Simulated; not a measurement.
Structure: an ordered 4-atom cell of BiB2Sb on the zincblende lattice (R3m), at its r2SCAN minimum. It is trigonal, R3m (No. 160); conventional cell a = 3.793 Å, c = 18.605 Å, 19.32 Å³ an atom. Around Sb lie 4 B at 2.26–2.31 Å; around Bi lie 4 B at 2.34–2.39 Å; around B lie 3 Sb at 2.31 Å and 1 Bi at 2.39 Å; around B lie 1 Sb at 2.26 Å and 3 Bi at 2.34 Å.

```
CELL_PARAMETERS angstrom
1.89665 1.09503 6.20180
-1.89665 1.09503 6.20180
0.00000 -2.19007 6.20180
ATOMIC_POSITIONS crystal
Sb 0.00034 0.00034 0.00034
Bi 0.49971 0.49971 0.49971
B 0.62811 0.62811 0.62811
B 0.12185 0.12185 0.12185
```

3 runs of the program on this cell differ in the functional (and in the settings that go with it). Levels are in eV from each run's valence top; v1 is the last filled band, c1 the first empty one.

Run A, mean stress +1.3 GPa (compression positive):

| point | v4 | v3 | v2 | v1 | c1 | c2 |
| --- | --- | --- | --- | --- | --- | --- |
| Γ | -1.74 | -0.10 | 0.00 | 0.00 | 0.88 | 1.48 |
| T | -1.35 | -1.35 | -0.77 | -0.77 | 1.32 | 1.44 |
| H₂ | -5.04 | -4.70 | -3.05 | -2.80 | 1.68 | 2.23 |

Run B, mean stress -1.6 GPa (compression positive):

| point | v4 | v3 | v2 | v1 | c1 | c2 |
| --- | --- | --- | --- | --- | --- | --- |
| Γ | -1.92 | -0.10 | 0.00 | 0.00 | 1.48 | 2.24 |
| T | -1.50 | -1.50 | -0.83 | -0.83 | 1.98 | 2.09 |
| H₂ | -5.54 | -5.16 | -3.37 | -3.06 | 2.27 | 2.82 |

Run C, mean stress 0.0 GPa (compression positive):

| point | v4 | v3 | v2 | v1 | c1 | c2 |
| --- | --- | --- | --- | --- | --- | --- |
| Γ | -1.86 | -0.11 | 0.00 | 0.00 | 1.01 | 1.68 |
| T | -1.45 | -1.45 | -0.83 | -0.83 | 1.49 | 1.61 |
| H₂ | -5.31 | -4.93 | -3.25 | -2.97 | 1.85 | 2.43 |

Q: Match the runs to PBE, r2SCAN, HSE06.

A: A is PBE, B is HSE06, C is r2SCAN. In order of the gap: PBE 0.59, r2SCAN 0.70, HSE06 1.08 eV. The stress vanishes for r2SCAN, which relaxed the cell.

The cell comes from a prototype generator: it can be a known phase or a hypothetical one. Spin polarisation is off.

Spin-orbit coupling is left out; in compounds of Pb, Bi, Tl or Hg it can lower a gap by up to about 1 eV, split its edges or invert the bands.

The stress of a hybrid is loosely converged in these runs.

Wall times with 4 atoms in the input: PBE band structure, 6.3 s; r2SCAN single point, 10 s; PBE relaxation, 24 s; r2SCAN relaxation, 43 s; HSE06 single point, 5.1 min. They ran on 2 threads of Intel Xeon 6975P-C (Granite Rapids). Launch command: `dft run input.yaml --threads 2 --pin off --max-ram 2211MiB --backend cpu --events-out ev --progress --plain --runs-dir out`. Each time covers all that its run computed. The hosts were shared, so the times are rough. The program was a development build.
